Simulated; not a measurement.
The elements of this relaxed trial crystal are hidden behind letters.

```
lattice vectors (Å)
   7.6459   -2.8036    0.0000
   7.6459    2.8036    0.0000
  -1.0147    0.0000    5.6834
fractional positions
X 0.4334 0.1481 0.7027
X 0.1481 0.4334 0.2027
X 0.9545 0.8185 0.8994
X 0.8185 0.9545 0.3994
X 0.5666 0.8519 0.2973
X 0.8519 0.5666 0.7973
X 0.0455 0.1815 0.1006
X 0.1815 0.0455 0.6006
X 0.3173 0.6827 0.2500
X 0.6827 0.3173 0.7500
Z 0.2495 0.5428 0.5769
Z 0.5428 0.2495 0.0769
Z 0.7505 0.4572 0.4231
Z 0.4572 0.7505 0.9231
```

Theory: DFT PBE, scalar-relativistic, plane waves, PAW. Plane waves to 420 eV, a 6×6×6 mesh through Γ for the 14-atom cell and 0.10 eV Gaussian smearing; no spin polarisation.

| Property | Result |
| --- | --- |
| Space group | C2/c (No. 15) |
| Conventional cell | a = 15.292 Å, b = 5.607 Å, c = 5.773 Å, β = 100.1° |
| Volume per atom | 17.40 Å³ |
| Density | 2.68 g/cm³ |
| Energy over the elements | −0.04 eV/atom |
| Gap on the 6×6×6 mesh of the 14-atom cell | 0 eV (a metal) |

Energies are uncorrected and count from the elements' standard states at the same level.

Question: X is a p-block element of period 3 and Z is a p-block element of period 3. Which elements are they?

Answer: X = Al, Z = P, so the formula is Al5P2. Density times volume gives a mean mass of 2.68 × 17.40/1.6605 = 28.1 u per atom, and this set has 28.1 u. Among the elements that the hints allow, noble gases aside, only these give it. Al on a site of symmetry 1 has 2 P at 2.46–2.48 Å, 2 Al at 2.70–2.73 Å, 2 Al at 2.92–2.96 Å and 5 Al at 3.15–3.30 Å; around Al on a second site of symmetry 1 lie 2 P at 2.48–2.57 Å and 7 Al at 2.70–2.99 Å; around P lie 6 Al at 2.46–2.68 Å; 1 more site not described.

A structure relaxed within its symmetry needn't be a true minimum. Another cell of the same search, in P-4m2, lies 116 meV/atom lower, so this cell isn't the stable form at this level.

Timing: 3 of the runs behind this (PBE cell relaxation; inputs of 7 to 14 atoms) took 35 s to 2.9 min of wall time each, on one thread of Intel Xeon 6975P-C (Granite Rapids). Launch command: `dft run input.yaml --threads 1 --pin off --max-ram 2560MiB --backend cpu --events-out ev --progress --plain --runs-dir out`. The hosts were shared, and the program was a development build.
